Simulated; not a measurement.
The calculation used DFT PBE, scalar-relativistic, plane waves, PAW. Several structures of Hg3P2 were relaxed, and the powder pattern of one of them was computed from 10° to 70° in 2θ (λ = 1.5406 Å; lines under 1 % are left out).

Cu Kα1 powder pattern (kinematic, no thermal factors).
2θ (°) (relative intensity): 12.43 (57), 15.20 (100), 19.68 (41), 21.61 (5), 25.01 (69), 26.53 (7), 29.40 (93), 30.68 (19), 33.22 (11), 33.29 (11), 36.78 (17), 37.84 (3), 37.90 (1), 39.98 (42), 41.06 (2), 44.05 (21), 45.90 (9), 45.95 (5), 46.76 (6), 46.86 (36), 48.58 (4), 48.68 (8), 49.53 (1), 51.32 (10), 52.07 (1), 53.75 (18), 53.84 (18), 54.64 (23), 56.27 (5), 56.31 (3), 58.60 (4), 58.69 (4), 60.99 (12), 61.78 (1), 63.89 (2), 65.38 (2), 65.50 (3), 66.19 (13), 67.64 (3), 67.72 (1), 68.42 (1), 69.74 (8), 69.90 (8)

Task: Which structure gives it?
A.

```cif
data_structure
_symmetry_space_group_name_H-M 'Pm-3m'
_symmetry_Int_Tables_number 221
_cell_length_a 5.0681
_cell_length_b 5.0681
_cell_length_c 5.0681
_cell_angle_alpha 90.000
_cell_angle_beta 90.000
_cell_angle_gamma 90.000
_cell_volume 130.17
loop_
_atom_site_label
_atom_site_type_symbol
_atom_site_symmetry_multiplicity
_atom_site_Wyckoff_symbol
_atom_site_fract_x
_atom_site_fract_y
_atom_site_fract_z
_atom_site_occupancy
Hg1 Hg 3 c 0.00000 0.50000 0.50000 1
P1 P 1 a 0.00000 0.00000 0.00000 1
P2 P 1 b 0.50000 0.50000 0.50000 1
```

B.

```cif
data_structure
_symmetry_space_group_name_H-M 'P6/mmm'
_symmetry_Int_Tables_number 191
_cell_length_a 8.2163
_cell_length_b 8.2163
_cell_length_c 5.8233
_cell_angle_alpha 90.000
_cell_angle_beta 90.000
_cell_angle_gamma 120.000
_cell_volume 340.45
loop_
_atom_site_label
_atom_site_type_symbol
_atom_site_symmetry_multiplicity
_atom_site_Wyckoff_symbol
_atom_site_fract_x
_atom_site_fract_y
_atom_site_fract_z
_atom_site_occupancy
Hg1 Hg 3 f 0.50000 0.00000 0.00000 1
P1 P 2 c 0.33333 0.66667 0.00000 1
```

C.

```cif
data_structure
_symmetry_space_group_name_H-M 'Pmmm'
_symmetry_Int_Tables_number 47
_cell_length_a 4.3691
_cell_length_b 5.5994
_cell_length_c 6.3468
_cell_angle_alpha 90.000
_cell_angle_beta 90.000
_cell_angle_gamma 90.000
_cell_volume 155.27
loop_
_atom_site_label
_atom_site_type_symbol
_atom_site_symmetry_multiplicity
_atom_site_Wyckoff_symbol
_atom_site_fract_x
_atom_site_fract_y
_atom_site_fract_z
_atom_site_occupancy
Hg1 Hg 1 c 0.00000 0.00000 0.50000 1
Hg2 Hg 1 e 0.00000 0.50000 0.00000 1
Hg3 Hg 1 a 0.00000 0.00000 0.00000 1
P1 P 1 h 0.50000 0.50000 0.50000 1
P2 P 1 g 0.00000 0.50000 0.50000 1
```

Result: B. Its strongest line, at 2θ = 15.20°, has d = λ/(2 sin θ) = 5.823 Å and is the (0 0 1) reflection of the conventional P6/mmm cell with a = 8.216 Å, c = 5.823 Å. The others have their strongest lines at 30.5° (A); 20.3° (C).

The cells needn't be stable.
